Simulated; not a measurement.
Polymorphs of Zr₄AgSe₃

All numbers below come from DFT PBE, scalar-relativistic, plane waves, PAW. Settings: cutoff 420 eV, Γ-centred meshes spaced at most about 0.3 Å⁻¹, and about 0.25 Å⁻¹ or finer for metals (2π included), Gaussian smearing. No spin polarisation.

Energies over the elements count from the elements' standard structures at the same level, with no fitted energy shifts.

Temperature and zero-point effects are left out. The comparison covers the computed candidates alone. In P-6m2, I4/mmm, P4/mmm an odd number of electrons in the primitive cell allows no gap without spin; a larger cell or a magnetic state could open one. A magnetic state wasn't ruled out in cells without spin, among them P-6m2, I4/mmm, P4/mmm. The reference form of Se is held partly by dispersion forces, which this level lacks.

Invented guesses were relaxed alike, and ends that match in structure were merged. ΔE counts from the first row. Coordination counts Se atoms around Ag and Zr (those within 1.25 times the shortest such distance or 1.15 times the sum of covalent radii; the shortest distance is added where it is long for a bond; a slash parts the counts of unlike sites).

```json
{"#": "1", "reached from": "Mn4Sb3As type (P-6m2)", "type and space group": "P-6m2 (No. 187)", "atoms": "8", "Å³/atom": "20.6", "coordination": "Zr 3/6, Ag 6 from 4.5 Å", "ΔE (meV/atom)": "0", "gap on mesh (eV)": "0.00"}
{"#": "2", "reached from": "Y4SiS3 type (I4/mmm)", "type and space group": "I4/mmm (No. 139)", "atoms": "8", "Å³/atom": "20.8", "coordination": "Zr 4/5, Ag 12 from 3.9 Å", "ΔE (meV/atom)": "84", "gap on mesh (eV)": "0.00"}
{"#": "3", "reached from": "random cell", "type and space group": "P4/mmm (No. 123)", "atoms": "8", "Å³/atom": "19.3", "coordination": "Zr 6, Ag 4 from 3.4 Å", "ΔE (meV/atom)": "113", "gap on mesh (eV)": "0.00"}
```

The lowest: Space group P-6m2 (No. 187), hexagonal, a = 3.482 Å, c = 15.670 Å. Around Zr on its first site lie 3 Se at 2.73 Å and 3 Ag at 2.99 Å; around Zr on its second site lie 6 Se at 2.75–2.76 Å; Ag has 6 Zr at 2.99 Å and 6 Ag at 3.48 Å; Se on a site of symmetry -6m2 has 6 Zr at 2.75 Å; Se on a site of symmetry 3m is surrounded by 6 Zr at 2.73–2.76 Å. Its energy over the elements is −0.90 eV/atom. A negative formation energy is needed for stability but isn't enough: competing phases decide. An observed structure of this formula, if there is one, may be missing.

```
CELL_PARAMETERS angstrom
3.48221 0.00000 0.00000
-1.74111 3.01568 0.00000
0.00000 0.00000 15.66963
ATOMIC_POSITIONS crystal
Zr 0.33333 0.66667 0.14138
Zr 0.33333 0.66667 0.62019
Zr 0.33333 0.66667 0.37981
Zr 0.33333 0.66667 0.85862
Ag 0.00000 0.00000 0.00000
Se 0.00000 0.00000 0.50000
Se 0.66667 0.33333 0.25944
Se 0.66667 0.33333 0.74056
```

The second: Space group I4/mmm (No. 139), tetragonal, a = 5.514 Å, c = 10.967 Å. Zr on a site of symmetry 4mm is surrounded by 5 Se at 2.66–2.76 Å and 1 Ag at 2.82 Å; Zr on a site of symmetry mmm has 4 Se at 2.74–2.76 Å and 2 Ag at 2.76 Å; Ag has 6 Zr at 2.76–2.82 Å; Se on a site of symmetry 4/mmm is surrounded by 6 Zr at 2.66–2.76 Å; 1 more site not described. Counting Se atoms around Ag and Zr, the first has Zr 3/6, Ag 6 from 4.5 Å and the second has Zr 4/5, Ag 12 from 3.9 Å. Cells relaxed within their symmetry can be saddle points. Some types were kept out of the candidates beforehand, so the set may lack a known form.

In the lowest structure silver behaves as a metal atom bonded to zirconium, not as a selenide cation: its six nearest neighbours are Zr, and Se lies far outside bonding range. Silver gathers in a single layer, leaving half the Zr with a full shell of six Se, whereas in the I4/mmm form every Zr has at least one Ag neighbour. The Zr–Ag contacts there shrink from 2.99 Å to 2.76–2.82 Å, which suggests that silver is squeezed on a site better suited to Se, and this probably contributes to the 84 meV/atom penalty. Neither density nor the number of Se around Zr sets the order, since the P4/mmm form is the densest yet the highest in energy.

Selenium can't take up all the Zr valence electrons at this composition, so those left in Zr 4d states probably support metal–metal bonding. The formation energy of −0.90 eV/atom likely stems mainly from strong, polar Zr–Se bonds, and so says little about whether incorporating silver is itself favourable.
